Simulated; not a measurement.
Method: DFT PBE, scalar-relativistic, plane waves, PAW. All cells share a 420 eV cutoff and Γ-centred k meshes spaced at most about 0.3 Å⁻¹ (about 0.25 or finer for metals, 2π included). No spin polarisation.

Each guess is relaxed in cell and atoms at zero pressure, on a coarse mesh first where it starts far from rest and then on a converged one. The steps can't lower the symmetry of the start, but it can rise. Energies are static (0 K, no zero-point motion).

Two unrelaxed guesses for HfO3:

A.

```cif
data_structure
_symmetry_space_group_name_H-M 'Pm-3n'
_symmetry_Int_Tables_number 223
_cell_length_a 4.7760
_cell_length_b 4.7760
_cell_length_c 4.7760
_cell_angle_alpha 90.000
_cell_angle_beta 90.000
_cell_angle_gamma 90.000
_cell_volume 108.94
loop_
_atom_site_label
_atom_site_type_symbol
_atom_site_symmetry_multiplicity
_atom_site_Wyckoff_symbol
_atom_site_fract_x
_atom_site_fract_y
_atom_site_fract_z
_atom_site_occupancy
Hf1 Hf 2 a 0.00000 0.00000 0.00000 1
O1 O 6 c 0.25000 0.00000 0.50000 1
```

B.

```cif
data_structure
_symmetry_space_group_name_H-M 'Cmmm'
_symmetry_Int_Tables_number 65
_cell_length_a 2.9009
_cell_length_b 3.9947
_cell_length_c 7.9734
_cell_angle_alpha 90.000
_cell_angle_beta 90.000
_cell_angle_gamma 90.000
_cell_volume 92.40
loop_
_atom_site_label
_atom_site_type_symbol
_atom_site_symmetry_multiplicity
_atom_site_Wyckoff_symbol
_atom_site_fract_x
_atom_site_fract_y
_atom_site_fract_z
_atom_site_occupancy
Hf1 Hf 2 a 0.00000 0.00000 0.00000 1
O1 O 4 l 0.50000 0.00000 0.74701 1
O2 O 2 d 0.00000 0.00000 0.50000 1
```

Problem. Do they relax into the same structure? If not, which is lower?

Solution. No. A ends lower, by 0.59 eV/atom. A: Pm-3n at 13.6 Å³/atom → Pm-3n at 8.9 Å³/atom; B: Cmmm at 11.5 Å³/atom → P4/mmm at 10.9 Å³/atom. Counting O atoms around Hf (those within 1.25 times the shortest such distance or 1.15 times the sum of covalent radii, 1.27 where that leaves under three; a plus sign parts nearer from farther groups), the end of A has Hf 12 and the end of B has Hf 2+8. The end of B holds O–O pairs (shortest 1.52 Å, as in peroxide); in the end of A the shortest O–O distance is 2.07 Å. End of A. Conventional cell: a = 4.141 Å. Hf is surrounded by 12 O at 2.31 Å; O is surrounded by 2 O at 2.07 Å, 4 Hf at 2.31 Å and 8 O at 2.54 Å. End of B. Conventional cell: a = 3.287 Å, c = 4.051 Å. Hf is surrounded by 2 O at 2.03 Å and 8 O at 2.44 Å; O on a site of symmetry 4mm is surrounded by 1 O at 1.52 Å and 4 Hf at 2.44 Å; O on a site of symmetry 4/mmm is surrounded by 2 Hf at 2.03 Å.

Ends held by symmetry can be saddle points. Neither end is the lowest form computed: that has space group P2_1/m (No. 11) and lies 0.37 eV/atom below the better end. These runs have no spin–orbit coupling, which can matter for Hf. Some structure types and database cells were kept out of the candidates from the start, so a known form may be missing.
